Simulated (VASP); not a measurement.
VASP 6.6.1 run: CuI

INCAR

```
LCHARG = .FALSE.
IBRION = -1
EDIFF = 1E-7
ISMEAR = 2
PREC = Accurate
SIGMA = 0.5
LWAVE = .FALSE.
LREAL = .FALSE.
NBANDS = 16
ISIF = 2
ENCUT = 520
GGA = PE
NELM = 80
NSW = 0
LASPH = .FALSE.
```

KPOINTS

```
KPOINTS created by Atomic Simulation Environment
0
Gamma
8 8 8
0 0 0
```

POSCAR

```
Cu I
 1.0000000000000000
     0.0176848947000000    3.0146538676999999    3.0146538676999999
     3.0146538676999999    0.0176848947000000    3.0146538676999999
     3.0146538676999999    3.0146538676999999    0.0176848947000000
 Cu  I
   1   1
Cartesian
  0.0041825033438791  0.0041825033438791  0.0041825033438791
  1.5075656541811211  1.5075656541811213  1.5075656541811213
```

The recommended PBE PAW datasets give the neutral cell 18 valence electrons.

Command

```
mpirun -np 1 vasp_std
```

Predict the outcome of this run.

It converged. Results: gap between bands v and c on the k mesh 1.21 eV; least direct gap on the k mesh 1.21 eV; pressure 1.5 GPa. Band v is the last that the valence electrons fill when counted band by band, and c is the next.

OSZICAR

```
N       E                     dE             d eps       ncg     rms          rms(c)
DAV:   1     0.101148767344E+03    0.10115E+03   -0.78522E+03  2088   0.121E+03
DAV:   2     0.815863688636E+00   -0.10033E+03   -0.91517E+02  2232   0.229E+02
DAV:   3    -0.557897023006E+01   -0.63948E+01   -0.63219E+01  2760   0.638E+01
DAV:   4    -0.578248514656E+01   -0.20351E+00   -0.20346E+00  2752   0.100E+01
DAV:   5    -0.578590163773E+01   -0.34165E-02   -0.34164E-02  3032   0.132E+00    0.548E+00
DAV:   6    -0.570667074761E+01    0.79231E-01   -0.28284E+00  2160   0.457E+01    0.353E+00
DAV:   7    -0.555275224291E+01    0.15392E+00   -0.68048E-01  2224   0.274E+01    0.176E+00
DAV:   8    -0.555392776442E+01   -0.11755E-02   -0.35340E-02  3288   0.266E+00    0.453E-01
DAV:   9    -0.555148316476E+01    0.24446E-02   -0.95432E-03  2656   0.289E+00    0.125E-01
DAV:  10    -0.555166264816E+01   -0.17948E-03   -0.56519E-04  2576   0.209E-01    0.456E-02
DAV:  11    -0.555167298163E+01   -0.10333E-04   -0.21907E-04  2568   0.419E-01    0.278E-02
DAV:  12    -0.555167350116E+01   -0.51954E-06   -0.18605E-05  3312   0.506E-02    0.239E-02
DAV:  13    -0.555167199950E+01    0.15017E-05   -0.32225E-06  2944   0.533E-02    0.785E-03
DAV:  14    -0.555167258996E+01   -0.59047E-06   -0.41467E-06  3176   0.513E-02    0.471E-03
DAV:  15    -0.555167265658E+01   -0.66618E-07   -0.38090E-07  2992   0.108E-02
   1 F= -.55516727E+01 E0= -.55522918E+01  d E =0.247648E-02
```

Standard output (part)

```
POSCAR found type information on POSCAR CuI
 POSCAR found :  2 types and       2 ions
 LDA part: xc-table for (Slater+PW92), standard interpolation
 POSCAR, INCAR and KPOINTS ok, starting setup
 WAVECAR not read
 entering main loop
```

On sound settings PBE gives a gap of 1.21 eV on its mesh and a pressure of 1.5 GPa for the intended cell.

The VASP run behind this (2 atoms in its input) took 45 s on one MPI rank of Intel Xeon Platinum 8488C. The host was shared with other jobs, which can slow a run.
